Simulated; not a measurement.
Is this Zn₃CdS₄ stable against decomposition?

These are results of DFT PBE, scalar-relativistic, plane waves, PAW, not measurements. All cells share a 420 eV cutoff and Γ-centred k meshes spaced at most about 0.3 Å⁻¹ (2π included). No spin polarisation.

Formation energies are uncorrected and refer to the elements' standard structures at the same level.

Temperature and zero-point effects are left out. The reference form of S is held partly by dispersion forces, which this level lacks.

The competitors are the elements and 9 reference phases of this chemical system (from databases or known types, among them Cd2S, CdS, CdS2, Zn3Cd, Zn3CdS4, ZnCd3S4, ZnCdS2, ZnS), relaxed at the same level; other known phases may be missing.

The candidate was reached from: Zn and Cd ordered on zinc blende sites.

```yaml
crystal:
  lattice:
    - [-2.78417, 2.78417, 5.54408]
    - [2.78417, -2.78417, 5.54408]
    - [2.78417, 2.78417, -5.54408]
  atoms:
    - { symbol: Zn, position: [0.75000, 0.25000, 0.50000] }
    - { symbol: Zn, position: [0.50000, 0.50000, 0.00000] }
    - { symbol: Zn, position: [0.25000, 0.75000, 0.50000] }
    - { symbol: Cd, position: [0.00000, 0.00000, 0.00000] }
    - { symbol: S, position: [0.86671, 0.39593, 0.00000] }
    - { symbol: S, position: [0.60408, 0.60408, 0.47079] }
    - { symbol: S, position: [0.39593, 0.86671, 0.00000] }
    - { symbol: S, position: [0.13329, 0.13329, 0.52921] }
```

The lowest competing mixture at this composition:

```tsv
phase	space group	source	share of atoms	ΔE_f (eV/atom)
CdS	P6_3mc (No. 186)	COD	0.2500	-0.660
ZnS	F-43m (No. 216)	COD	0.7500	-0.822
```

Question: What are the hull's energy here, the candidate's formation energy and its margin?

Answer: The hull lies at -0.781 eV/atom, the weighted sum of the last column. The candidate has -0.772 eV/atom, which is 9 meV/atom above it (10 meV/atom from unrounded values). The candidate matches no cell in the subsets of the Crystallography Open Database and the Materials Project at hand. That margin is within the range where metastable phases are often made. Whether it is a true minimum wasn't tested by phonons.
